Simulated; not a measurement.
Crystal: TePd.

```
Pd Te
1.0
     4.03477    0.00000    0.00000
    -2.01739    3.49422    0.00000
     0.00000    0.00000    3.93774
Pd Te
1 1
Cartesian
  0.0000 0.0000 0.0000
  2.0174 1.1647 1.9689
```

Measurements of this composition are mostly on another form, of space group No. 194.

Program: an electronic-structure code. Alike in all runs: potentials or basis built-in PAW; cell as given. Hardware: 2 threads of Arm Neoverse V2 (shared host).

Order these runs on this cell by their wall time, lowest first.
A. task band structure; level r2SCAN+U; spin off; U Pd d U = 6 eV; k mesh 8 × 8 × 7; cutoff (eV) 500; smearing fermi-dirac 0.05 eV; points for each segment of the path 14
B. task single point; level PBEsol+U; spin collinear, ferromagnetic start; U Pd d U = 4 eV; k mesh 5 × 5 × 5; cutoff (eV) 420; smearing gaussian 0.05 eV
C. task single point; level LDA+U; spin collinear, program default start; U Pd d U = 4 eV; k mesh 5 × 5 × 5; cutoff (eV) 420; smearing gaussian 0.05 eV

C (2.1 s), B (4.3 s), A (12 s).

Caveats: the U is typed as a test and isn't derived for this compound; the magnetic or orbital state may not be the lowest (some runs); U without spin polarisation on a metal has little footing (some runs).

Not every run made on this cell is shown here.
